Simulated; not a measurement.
Trial structures of Si₂Br₃: starts and ends

All numbers below come from DFT PBE, scalar-relativistic, plane waves, PAW. All cells share a 420 eV cutoff and Γ-centred k meshes spaced at most about 0.3 Å⁻¹ (about 0.25 or finer for metals, 2π included). No spin polarisation in the final relaxations.

Each guess was relaxed in cell and atoms at zero pressure, within the symmetry of its start. Temperature and zero-point effects are left out. Coordination counts Br atoms around Si (those within 1.25 times the shortest such distance or 1.15 times the sum of covalent radii, 1.27 where that leaves under three; a plus sign parts nearer from farther groups; the shortest distance is added where it exceeds 1.18 times the sum of covalent radii; a slash parts the counts of unlike sites).

| guess | made from | start group | V start (Å³/atom) | end group | V end (Å³/atom) | coordination at the end | gap on mesh (eV) | E over the lowest end (meV/atom) |
| --- | --- | --- | --- | --- | --- | --- | --- | --- |
| 1 | random cell | P6/mmm | 27.3 | P6/mmm | 36.3 | Si 1 | 0 | 280 |
| 2 | Ga3Ni2 type | P-3m1 | 24.5 | P-3m1 | 30.9 | Si 6 from 2.8 Å | 0 | 0 |
| 3 | Nd2O3 type | P321 | 24.3 | ? | ? | ? | ? | ? |
| 4 | random cell | P4/mmm | 30.4 | P4/mmm | 31.8 | Si 2/8+8 from 3.8 Å | 0 | 1019 |
| 5 | random cell | P-3m1 | 28.5 | P6/mmm | 35.8 | Si 6 from 2.8 Å | 0 | 4 |
| 6 | random cell | I4/mmm | 32.7 | I4/mmm | 29.9 | Si 1 | 0 | 514 |
| 7 | Fe3Ge2 type | P-6m2 | 25.1 | P-6m2 | 31.0 | Si 3/6 from 3.0 Å | 0 | 245 |

Guess 3 as it starts:

```yaml
crystal:
  lattice:
    - [4.47800, 0.00000, 0.00000]
    - [-2.23900, 3.87806, 0.00000]
    - [0.00000, 0.00000, 7.00853]
  atoms:
    - { symbol: Si, position: [0.33333, 0.66667, 0.25000] }
    - { symbol: Si, position: [0.66667, 0.33333, 0.75000] }
    - { symbol: Br, position: [0.25000, 0.25000, 0.00000] }
    - { symbol: Br, position: [0.75000, 0.00000, 0.00000] }
    - { symbol: Br, position: [0.00000, 0.75000, 0.00000] }
```

**Question.** Fill in the missing row: what does this guess relax into, and where does it rank?

**Answer.** It ends in space group P321 (No. 150), with a = 6.482 Å, c = 4.589 Å, 33.4 Å³/atom and no gap. It lies 18 meV/atom over the lowest end, above guess 5 and below guess 7. Counting Br atoms around Si, this end has Si 3 and the lowest (guess 2) has Si 6 from 2.8 Å.

```
CELL_PARAMETERS angstrom
6.48196 0.00000 0.00000
-3.24098 5.61354 0.00000
0.00000 0.00000 4.58903
ATOMIC_POSITIONS crystal
Si 0.33333 0.66667 0.30613
Si 0.66667 0.33333 0.69387
Br 0.34063 0.34063 0.00000
Br 0.65937 0.00000 0.00000
Br 0.00000 0.65937 0.00000
```

Energies over the elements count from the elements' standard structures at the same level, with no fitted energy shifts. The references include crystalline Br.

**Question.** Is the lowest end bound against the elements?

**Answer.** No: its formation energy is +0.13 eV/atom. The separate elements lie lower, so it is unstable against them.

For metals, differences of a few meV/atom aren't resolved. Weakly bound directions are ill-defined at this level, which has no dispersion term (P-3m1, P321, P-6m2, P6/mmm at 36.3 Å³/atom, I4/mmm), and this can change margins and order among such cells. In P-3m1, P6/mmm at 35.8 Å³/atom, P321, P-6m2, P6/mmm at 36.3 Å³/atom and others an odd number of electrons in the primitive cell allows no gap without spin; a larger cell or a magnetic state could open one. A magnetic state wasn't ruled out in cells without spin, among them P-3m1, P6/mmm at 35.8 Å³/atom, P321, P-6m2, P6/mmm at 36.3 Å³/atom and others. The reference form of Br is held partly by dispersion forces, which this level lacks. Cells relaxed within their symmetry can be saddle points. A lower structure may well exist outside this small set. Some types were kept out of the candidates beforehand, so the set may lack a known form.

Timing: 7 of the runs behind this (PBE cell relaxation; inputs of 5 atoms) took 54 s to 4 min of wall time each (median 2.4 min), on one thread of Intel Xeon at 2.5 GHz (Skylake/Cascade Lake). Launch command: `dft run input.yaml --threads 1 --pin off --max-ram 2560MiB --backend cpu --events-out ev --progress --plain --runs-dir out`. The hosts were shared, so the times are rough. The program was a development build.
